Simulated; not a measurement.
# EuSe (WC-type structure)

Level of theory: DFT, PBE+U (U_eff = 6 eV on Eu 4f), scalar-relativistic, collinear spin; plane waves to 420 eV with PAW datasets, Γ-centred 6×6×6 mesh, 0.05 eV Gaussian smearing; PAW files: the program's generated set soft_2.

```xyz
2
Lattice="4.2594 0.0000 0.0000 -2.1297 3.6888 0.0000 0.0000 0.0000 3.9077" Properties=species:S:1:pos:R:3 pbc="T T T"
Eu    0.0000    0.0000    0.0000
Se    2.1297    1.2296    1.9538
```

This is a trial structure; measured cells of the compound in the Crystallography Open Database are in space group Fm-3m (rock salt).

Magnetic state: ferromagnetic, site spin moments Eu 6.91; Se -0.07 μB.

The run above is the reference. The same cell was run again with other input settings; several of them aren't fit for production, so the rows show the settings' effect and aren't properties of the material.

| keys changed | outcome | ΔE (meV/atom) | P (GPa) | gap on the mesh (eV) | cell moment (μB) | largest force component (eV/Å) | SCF iterations | rough core-seconds | new warnings |
| --- | --- | --- | --- | --- | --- | --- | --- | --- | --- |
| none (reference) | converged | 0.0 | -0.1 | 1.15 | 7.00 | 0.000 | – | – | – |
| scf.convergence.dr2_threshold: 1e-09 | converged | 0.0 | -0.1 | 1.15 | 7.00 | 0.000 | 15 | 28 | stress scf threshold loose |
| scf.eigensolver.kind: "davidson"; basis.xc_grid: 4; basis.ecutrho_ratio: 4 → 12 | converged | 0.0 | -0.1 | 1.15 | 7.00 | 0.000 | 12 | 40 | – |

These changes also left energy (to 0.1 meV/atom), pressure, gap, moment and forces as in the reference: scf.occupations.width: 0.05 → null; scf.occupations.method: "gaussian" → "tetrahedron"; basis.xc_grid: 2 | scf.lower_state_search: "light".

ΔE is the energy with the smearing extrapolated to zero. It is left out where the change alters the Hamiltonian or the spin treatment. The varied runs start from atomic densities (corrected by the program's trained start where that serves), with the default search for lower states unless a row changes it, while the reference went on from a saved state, so a magnet may end in another state whatever the setting.

Problem. What happens with these changes: hamiltonian.hubbard: {"sites": [{"species": "Eu", "l": "f", "u_eff": 6.0}]} → {"sites": [{"species": "Eu", "l": "f", "u_eff": 8.0}], "double_counting": "amf"}?

Solution. outcome converged, P (GPa) -0.7, gap on the mesh (eV) 0.33, cell moment (μB) 5.00, largest force component (eV/Å) 0.000, SCF iterations 38, rough core-seconds 40.

Around-mean-field double counting counts from each spin's mean occupation, so it hardly shifts a half-filled, fully polarised shell: those rows don't show that a U is idle.

4 further runs (cut off, refused for memory, with changed atoms or starts, or in doubt) are left out.

Of the reference: These numbers lack spin–orbit coupling. The run wasn't fully tested for a lower electronic state. Site moments are of spin, integrated over atomic spheres. The moments were started parallel, and the real magnetic order may be another.

Hardware for the timed runs behind this: 2 threads of Arm Neoverse V1. The hosts were shared with other jobs. The program was a development build.
